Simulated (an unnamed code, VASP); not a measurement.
## One calculation of BAs, two programs

```
CELL_PARAMETERS angstrom
3.30510 0.00000 0.00000
-1.65255 2.86230 0.00000
0.00000 0.00000 18.00000
ATOMIC_POSITIONS crystal
B 0.33333 0.66667 0.50000
As 0.66667 0.33333 0.50000
```

The cell was built by a generator and needn't be a form met in nature.

Alike in both runs: task single point; functional PBE; k mesh 6 × 6 × 1; occupations gaussian, width 0.1 eV; no spin polarisation.

|  | VASP | unnamed code |
| --- | --- | --- |
| version | VASP 6.6.1 | unnamed code |
| potentials or method | VASP PAW PBE potentials, release 64 (B, As) | scalar-relativistic, plane waves, PAW |
| plane-wave cutoff (eV) | 520 | 420 |
| valence electrons in the cell | 8 | 18 |

VASP gave:

* gap on the k mesh at the Fermi level (eV): 0.67
* least direct gap on the mesh (eV): 0.67

Task: Which values does the unnamed code return?

Result: gap on the k mesh at the Fermi level (eV): 0.69; least direct gap on the mesh (eV): 0.69.

The functional is the same, so the differences come from potentials, cutoffs and numerics. The two sets of potentials don't hold the same shells in valence. The unnamed code warned: «slab_cell_height_set».

A hybrid or GW would open this gap; PBE tends to underestimate it.

Run times:

|  | VASP | unnamed code |
| --- | --- | --- |
| wall time | not given | 0.99 s |
| run on | 1 core | 4 threads |
| processor | Intel Xeon Platinum 8488C (Sapphire Rapids) | Arm Neoverse V1 |
| launch command | `mpirun -np 1 vasp_std > vasp.out` | `dft run input.yaml --threads 4 --pin off --max-ram 9216MiB --backend cpu --events-out ev --progress --plain --runs-dir out` |

Each time is that of a single run on a host shared with other jobs, which can slow it. A run may also have computed things that aren't shown. The unnamed code was a development build.
